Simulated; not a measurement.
**Ir3O: competing structures**

Level of theory: DFT PBE, scalar-relativistic, plane waves, PAW. All cells share a 420 eV cutoff and Γ-centred k meshes spaced at most about 0.3 Å⁻¹ (about 0.25 or finer for metals, 2π included). Spin is collinear in cells that carry moments; the others ran without spin or lost their moments.

Formation energies are uncorrected and refer to the elements' standard structures at the same level (O₂ as a molecule).

All energies are static (0 K, no zero-point motion). The comparison covers the computed candidates alone. These runs have no spin–orbit coupling, which can matter for Ir. In P-6m2, Im-3m, P6/mmm an odd number of electrons in the primitive cell allows no gap without spin; a larger cell or a magnetic state could open one. Another magnetic order may lie lower.

Invented guesses were relaxed alike, and ends that match in structure, energy and magnetic state were merged. ΔE counts from the first row. Coordination counts Ir atoms around O (those within 1.25 times the shortest such distance or 1.15 times the sum of covalent radii; the shortest distance is added where it is long for a bond). The ends were matched against large subsets of the Crystallography Open Database and the Materials Project, so a missing match doesn't prove that a structure is unreported.

```
#         reached from  type and space group  atoms  Å³/atom     coordination  ΔE (meV/atom)  gap on mesh (eV)           moments  in databases
1    Tc3N type (P-6m2)       P-6m2 (No. 187)      4     12.9              O 6              0              0.00              none      no match
2  MgPt3 type (P4/mmm)      P4/mmm (No. 123)      4     13.9  O 12 from 2.7 Å            845              0.00  parallel, 0.9 μB      no match
3          random cell       Im-3m (No. 229)      4     15.1   O 6 from 2.5 Å            864              0.00              none      no match
4   Li3N type (P6/mmm)      P6/mmm (No. 191)      4     15.5              O 2            943              0.00              none      no match
```

The lowest: Space group P-6m2 (No. 187), hexagonal, a = 2.752 Å, c = 7.869 Å. Around Ir on a site of symmetry -6m2 lie 12 Ir at 2.70–2.75 Å; around Ir on a site of symmetry 3m lie 3 O at 2.36 Å and 9 Ir at 2.70–2.75 Å; around O lie 6 Ir at 2.36 Å and 6 O at 2.75 Å. Its energy over the elements is +0.35 eV/atom. A positive value: parting into the elements would lower its energy. An observed structure of this formula, if there is one, may be missing.

```
CELL_PARAMETERS angstrom
2.75206 0.00000 0.00000
-1.37603 2.38335 0.00000
0.00000 0.00000 7.86894
ATOMIC_POSITIONS crystal
Ir 0.00000 0.00000 0.50000
Ir 0.66667 0.33333 0.77746
Ir 0.66667 0.33333 0.22254
O 0.00000 0.00000 0.00000
```

The second: Space group P4/mmm (No. 123), tetragonal, a = 3.840 Å, c = 3.769 Å. Around Ir on a site of symmetry 4/mmm lie 8 Ir at 2.69 Å and 4 O at 2.72 Å; around Ir on a site of symmetry mmm lie 4 O at 2.69 Å and 8 Ir at 2.69–2.72 Å; around O lie 12 Ir at 2.69–2.72 Å. Counting Ir atoms around O, the first has O 6 and the second has O 12 from 2.7 Å. Cells relaxed within their symmetry can be saddle points. Some structure types and database cells were kept out of the candidates from the start, so a known form may be missing.
